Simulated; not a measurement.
# LaP: single point, RPBE (computed with an electronic-structure code, plane waves, PAW)

Command:

```bash
dft run input.yaml --threads 4 --pin off --max-ram 6144MiB --backend cpu --events-out ev --progress --plain --runs-dir out
```

Input file:

```yaml
crystal:
  lattice:
    - [0.0, 3.0509760805, 3.0509760805]
    - [3.0509760805, 0.0, 3.0509760805]
    - [3.0509760805, 3.0509760805, 0.0]
  atoms:
    - { symbol: La, position: [0.5, 0.5, 0.5] }
    - { symbol: P, position: [0.0, 0.0, 0.0] }
basis:
  ecutwfc: 420
  ecutrho_ratio: 4
kpoints:
  mp_grid: { grid: [8, 8, 8] }
hamiltonian:
  xc: rpbe
scf:
  occupations: { method: gaussian, width: 0.05 }
output:
  forces: true
  stress: true
  eigenvalues: true
```

Question: What does this run give?

Answer: gap on the mesh zero (metallic on this mesh); pressure 0.0 GPa.

Output (shortened):

```
Engine: dft, aarch64-unknown-linux-gnu
Crystal: 2 atoms, lattice volume = 56.800 Å³
Basis set: ecut = 420 eV, 1067 PW (Γ), exchange–correlation on 60×60×60 points (8 copies of the dense FFT grid, shifted against one another)
Bands: 12, of which v1, the nominal top of the filled ones, is band 8 counted from 1 (7 counted from 0)
Symmetry: 48 space group operations
Space group: Fm-3m (ITA 225), of the structure as read, at distance tolerance 3.8e-5 Å
k-points: 29 of 512
Initial wavefunctions: pseudopotential atomic-orbital guess
Functional: x = rpbe, c = pbe(β = 0.06672455060314922)
[…]
SCF iter   4: F=—  HF=-7021.881351 eV  |F-HF|=—  |Δ(HF+E_count)|=   2.12e-5  Δρ=6.62e-5  dr2=2.25e-6  ethr=4.01e-7  ⟨swp⟩=2.0  Hψ=505  notcnv=0
SCF iter   5: F=—  HF=-7021.881355 eV  |F-HF|=—  |Δ(HF+E_count)|=   3.95e-6  Δρ=1.82e-5  dr2=3.04e-7  ethr=1.41e-8  ⟨swp⟩=2.3  Hψ=589  notcnv=0
SCF iter   6: F=-7021.881355 eV  HF=-7021.881355 eV  |F-HF|=8.94e-9  |Δ(HF+E_count)|=   2.55e-7  Δρ=5.32e-6  dr2=2.38e-8  ethr=6.25e-10  ⟨swp⟩=7.2  Hψ=1856  notcnv=0
SCF 1 converged in 6 iterations: F = -7021.881355 eV  dr2 = 2.38e-8
  greatest PAW one-centre occupation: 0.972 electrons in one spin orbital (limit 2), on the La atom at site 0 (counted from 0), in its partial waves of l = 0
SCF converged after 6 iterations
Free energy (F): -7021.881355 eV
Harris-Foulkes:  -7021.881355 eV  (|F-HF|=8.94e-9)
Internal energy: -7021.881035 eV  (E = F + TS)
E sigma→0 (E₀):  -7021.881195 eV
Entropy (-TS):   -0.000320 eV (-0.160 meV/atom)
Fermi energy:    8.699014 eV
--- Forces (eV/Å), atoms counted from 1 ---
  atom   1  La     0.00000000     0.00000000     0.00000000
  atom   2  P     -0.00000000     0.00000000     0.00000000
--- Stress (GPa, compression-positive) ---
       -0.006899      -0.000000       0.000000
        0.000000      -0.006899       0.000000
        0.000000      -0.000000      -0.006899
  P = ⅓ Tr σ = -0.0069 GPa (-0.069 kbar)
```

Time: 0.61 s on 4 threads of Arm Neoverse V1 (shared host), peak memory 0.34 GiB.

Caveats: spin–orbit coupling is left out; the cell typed comes from this study's own search for zero pressure.
